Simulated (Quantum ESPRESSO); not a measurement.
# SnO (Pm-3m) in Quantum ESPRESSO: a series of runs

The runs below take SnO through single point, with PBE, HSE06.

All numbers are computed with Quantum ESPRESSO 7.5; they aren't measurements. Logs are shortened: lines on timing, memory, paths and dates and some standing lists are left out, and cuts for length are marked.

### Step 1. The structure

Symmetry: Pm-3m, No. 221, cubic system. Conventional cell: a = 3.132 Å, b = 3.132 Å, c = 3.132 Å, α = 90.00°, β = 90.00°, γ = 90.00°. Around Sn (site symmetry m-3m) lie 8 O at 2.71 Å. O (site symmetry m-3m) is surrounded by 8 Sn at 2.71 Å.

The cell was built by a generator and needn't be a form met in nature.

### Step 2. Single point, PBE

pw.in

```
&CONTROL
  calculation = 'scf'
  prefix = 'pwscf'
  outdir = './tmp'
  pseudo_dir = './pseudo'
  tprnfor = .true.
  tstress = .true.
  disk_io = 'nowf'
/
&SYSTEM
  ibrav = 0
  nat = 2
  ntyp = 2
  ecutwfc = 88
  nbnd = 16
  occupations = 'smearing'
  smearing = 'fd'
  degauss = 0.00367493
/
&ELECTRONS
  conv_thr = 4d-10
  electron_maxstep = 120
  mixing_beta = 0.5
/
ATOMIC_SPECIES
Sn   118.7100 Sn_ONCV_PBE-1.2.upf
O     15.9990 O_ONCV_PBE-1.2.upf
CELL_PARAMETERS angstrom
   3.1319300000    0.0000000000    0.0000000000
   0.0000000000    3.1319300000    0.0000000000
   0.0000000000    0.0000000000    3.1319300000
ATOMIC_POSITIONS crystal
Sn     0.0000000000    0.0000000000    0.0000000000
O      0.5000000000    0.5000000000    0.5000000000
K_POINTS automatic
5 5 5 0 0 0
```

Potentials or basis: SG15 PBE 1.2.

On the command line:

```console
OMP_NUM_THREADS=1 mpirun -n 2 pw.x -nk 2 -in pw.in > pw.out
```

pw.out:

```text
This program is part of the open-source Quantum ESPRESSO suite
     for quantum simulation of materials; please cite
         "P. Giannozzi et al., J. Phys.:Condens. Matter 21 395502 (2009);
         "P. Giannozzi et al., J. Phys.:Condens. Matter 29 465901 (2017);
         "P. Giannozzi et al., J. Chem. Phys. 152 154105 (2020);
     in publications or presentations arising from this work. More details at

     Message from routine setup:
     using ibrav=0 with symmetry is DISCOURAGED, use correct ibrav instead

     K-points division:     npool     =       2
     Subspace diagonalization in iterative solution of the eigenvalue problem:
     a serial algorithm will be used

     G-vector sticks info
     --------------------
     sticks:   dense  smooth     PW     G-vecs:    dense   smooth      PW
     Sum         973     973    293                23031    23031    3695

     Using Slab Decomposition

     bravais-lattice index     =            0
     lattice parameter (alat)  =       5.9185  a.u.
     unit-cell volume          =     207.3160 (a.u.)^3
     number of atoms/cell      =            2
     number of atomic types    =            2
     number of electrons       =        20.00
     number of Kohn-Sham states=           16
     kinetic-energy cutoff     =      88.0000  Ry
     charge density cutoff     =     352.0000  Ry
     scf convergence threshold =      4.0E-10
     mixing beta               =       0.5000
     number of iterations used =            8  plain     mixing
     Exchange-correlation= PBE
                           (   1   4   3   4   0   0   0)

     celldm(1)=   5.918490  celldm(2)=   0.000000  celldm(3)=   0.000000
     celldm(4)=   0.000000  celldm(5)=   0.000000  celldm(6)=   0.000000

     crystal axes: (cart. coord. in units of alat)
               a(1) = (   1.000000   0.000000   0.000000 )
               a(2) = (   0.000000   1.000000   0.000000 )
               a(3) = (   0.000000   0.000000   1.000000 )

     reciprocal axes: (cart. coord. in units 2 pi/alat)
               b(1) = (  1.000000  0.000000  0.000000 )
               b(2) = (  0.000000  1.000000  0.000000 )
               b(3) = (  0.000000  0.000000  1.000000 )

     PseudoPot. # 1 for Sn read from file:
     Sn_ONCV_PBE-1.2.upf
     Pseudo is Norm-conserving, Zval = 14.0
     Generated using ONCVPSP code by D. R. Hamann
     Using radial grid of  602 points,  6 beta functions with:
                l(1) =   0
                l(2) =   0
                l(3) =   1
                l(4) =   1
                l(5) =   2
                l(6) =   2

     PseudoPot. # 2 for O  read from file:
     O_ONCV_PBE-1.2.upf
     Pseudo is Norm-conserving, Zval =  6.0
     Generated using ONCVPSP code by D. R. Hamann
     Using radial grid of  602 points,  4 beta functions with:
                l(1) =   0
                l(2) =   0
                l(3) =   1
                l(4) =   1

     atomic species   valence    mass     pseudopotential
     Sn               14.00   118.71000     Sn( 1.00)
     O                 6.00    15.99900     O ( 1.00)

     48 Sym. Ops., with inversion, found

   Cartesian axes

     site n.     atom                  positions (alat units)
         1        Sn     tau(   1) = (   0.0000000   0.0000000   0.0000000  )
         2        O      tau(   2) = (   0.5000000   0.5000000   0.5000000  )

     number of k points=    10  Fermi-Dirac smearing, width (Ry)=  0.0037
                       cart. coord. in units 2pi/alat
        k(    1) = (   0.0000000   0.0000000   0.0000000), wk =   0.0160000
        k(    2) = (   0.0000000   0.0000000   0.2000000), wk =   0.0960000
        k(    3) = (   0.0000000   0.0000000   0.4000000), wk =   0.0960000
        k(    4) = (   0.0000000   0.2000000   0.2000000), wk =   0.1920000
        k(    5) = (   0.0000000   0.2000000   0.4000000), wk =   0.3840000
        k(    6) = (   0.0000000   0.4000000   0.4000000), wk =   0.1920000
        k(    7) = (   0.2000000   0.2000000   0.2000000), wk =   0.1280000
        k(    8) = (   0.2000000   0.2000000   0.4000000), wk =   0.3840000
        k(    9) = (   0.2000000   0.4000000   0.4000000), wk =   0.3840000
        k(   10) = (   0.4000000   0.4000000   0.4000000), wk =   0.1280000

     Dense  grid:    23031 G-vectors     FFT dimensions: (  36,  36,  36)

     Initial potential from superposition of free atoms

     starting charge      19.9124, renormalised to      20.0000
     Starting wfcs are random

     Self-consistent Calculation

     iteration #  1     ecut=    88.00 Ry     beta= 0.50
     Davidson diagonalization with overlap
     ethr =  1.00E-02,  avg # of iterations =  8.5

     total energy              =    -152.29832484 Ry
     estimated scf accuracy    <       0.53601192 Ry

     iteration #  2     ecut=    88.00 Ry     beta= 0.50
     Davidson diagonalization with overlap
     ethr =  2.68E-03,  avg # of iterations =  2.0

     total energy              =    -152.38204059 Ry
     estimated scf accuracy    <       0.76006808 Ry

     iteration #  3     ecut=    88.00 Ry     beta= 0.50
     Davidson diagonalization with overlap
     ethr =  2.68E-03,  avg # of iterations =  1.8
[... 36 lines left out ...]
     total energy              =    -152.52557004 Ry
     estimated scf accuracy    <       0.00000003 Ry

     iteration #  9     ecut=    88.00 Ry     beta= 0.50
     Davidson diagonalization with overlap
     ethr =  1.56E-10,  avg # of iterations =  1.5

     total energy              =    -152.52557005 Ry
     estimated scf accuracy    <          1.7E-09 Ry

     iteration # 10     ecut=    88.00 Ry     beta= 0.50
     Davidson diagonalization with overlap
     ethr =  8.43E-12,  avg # of iterations =  2.0

     End of self-consistent calculation

          k = 0.0000 0.0000 0.0000 (  2945 PWs)   bands (ev):

    -8.7641  -8.7641  -8.3905  -8.3905  -8.3905  -4.8558   5.5303  10.5900
    10.5900  10.5900  20.9431  20.9431  20.9431  21.0367  21.0367  31.7138

          k = 0.0000 0.0000 0.2000 (  2886 PWs)   bands (ev):

    -8.7589  -8.6772  -8.4205  -8.4205  -8.3880  -4.6418   5.1110  10.7260
    10.8248  10.8248  17.2461  20.7172  20.7172  21.5353  24.8714  29.4064

          k = 0.0000 0.0000 0.4000 (  2890 PWs)   bands (ev):

    -8.7505  -8.5364  -8.4686  -8.4686  -8.3840  -4.2519   4.3597  11.2408
    11.2408  11.5402  14.1650  20.2293  20.2293  23.0527  25.6757  28.6670

          k = 0.0000 0.2000 0.2000 (  2897 PWs)   bands (ev):

    -8.7144  -8.6277  -8.4638  -8.4189  -8.4154  -4.4320   5.1081   9.4848
    11.0039  12.0235  16.8228  17.7739  20.7849  23.5996  27.0809  27.2874
[... 18 lines left out ...]
    -8.6162  -8.5347  -8.5022  -8.4759  -8.4435  -3.9138   5.4104   9.1482
    10.5725  12.3104  15.0536  16.5021  19.4349  24.8259  25.8135  28.6624

          k = 0.2000 0.4000 0.4000 (  2905 PWs)   bands (ev):

    -8.6044  -8.5428  -8.4985  -8.4952  -8.3879  -3.6685   6.7743   8.4205
    10.5557  10.7354  15.2112  15.6586  18.9966  23.4146  26.2033  26.3770

          k = 0.4000 0.4000 0.4000 (  2917 PWs)   bands (ev):

    -8.5746  -8.5576  -8.5576  -8.3844  -8.3844  -3.5621   8.2352   9.6073
     9.6073  11.0830  13.8209  13.8209  15.9114  24.7860  25.2744  25.2744

     the Fermi energy is    13.1887 ev

!    total energy              =    -152.52557005 Ry
     estimated scf accuracy    <          9.2E-11 Ry
     smearing contrib. (-TS)   =      -0.00000008 Ry
     internal energy E=F+TS    =    -152.52556996 Ry

     The total energy is F=E-TS. E is the sum of the following terms:
     one-electron contribution =     -20.54149490 Ry
     hartree contribution      =      23.66571887 Ry
     xc contribution           =     -21.66658774 Ry
     ewald contribution        =    -133.98320620 Ry

     convergence has been achieved in  10 iterations

     Forces acting on atoms (cartesian axes, Ry/au):

     atom    1 type  1   force =     0.00000000    0.00000000    0.00000000
     atom    2 type  2   force =     0.00000000    0.00000000    0.00000000

     Total force =     0.000000     Total SCF correction =     0.000000

     Computing stress (Cartesian axis) and pressure

          total   stress  (Ry/bohr**3)                   (kbar)     P=        3.30
   0.00002246   0.00000000   0.00000000            3.30        0.00        0.00
   0.00000000   0.00002246   0.00000000            0.00        3.30        0.00
   0.00000000   0.00000000   0.00002246            0.00        0.00        3.30

=------------------------------------------------------------------------------=
   JOB DONE.
=------------------------------------------------------------------------------=
```

It took 5.4 s on 2 MPI ranks of Intel Xeon Platinum 8259CL at 2.50GHz (Skylake/Cascade Lake), shared host; peak memory 0.14 GiB.

Results:

```
Free energy            : -2075.2161 eV
Pressure               : 0.3 GPa
Band gap on the k mesh : 1.27 eV, indirect (least direct gap 1.81 eV)
```

Levels at points of the mesh, in eV from the valence-band top:
| k point | band 8 | band 9 | band 10 | band 11 | band 12 | band 13 |
| --- | --- | --- | --- | --- | --- | --- |
| (0.00, 0.00, 0.00) | -1.96 | -1.96 | -1.96 | 8.39 | 8.39 | 8.39 |

Caveat: spin-orbit coupling is left out, which moves the levels of the heavy elements; an odd mesh through Γ misses points on the zone boundary, where band edges often lie. PBE gaps usually lie below the measured ones, often by a third to a half.

(Continued in part 2 of 2.)
